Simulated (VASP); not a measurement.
The system is BaCu.

```
Ba Cu
1.0
     0.00000    2.98757    2.98757
     2.98757    0.00000    2.98757
     2.98757    2.98757    0.00000
Ba Cu
1 1
Direct
  0.00000 0.00000 0.00000
  0.50000 0.50000 0.50000
```

The cell was built by a generator and needn't be a form met in nature.

Base run:

| Property | Result |
| --- | --- |
| Program | VASP 6.6.1 |
| Functional | revPBE |
| Potentials or basis | VASP PAW PBE potentials, release 64 (Ba_sv, Cu) |
| Cutoff | 520 eV |
| k mesh | 8 × 8 × 8 |
| Occupations | fermi-dirac, width 0.05 eV |
| Spin | no spin polarisation |

Its results: pressure 13.3 GPa.

**Question.** The run is repeated on the same cell with these changes: functional from revPBE to PW91. What comes out?

**Answer.** Pressure 11.8 GPa.

PW91 binds more tightly than revPBE, so the same cell stands under less pressure.

Caveats: the PAW data sets were made with another functional, which shifts forces and pressure a little.

Wall-clock times with 2 atoms in the input: revPBE band structure, 75 s; PW91 band structure, 98 s. They ran on one MPI rank of Intel Xeon Platinum 8488C (Sapphire Rapids). The times give a sense of scale, and aren't a controlled comparison. The hosts were shared with other jobs, which can slow a run.
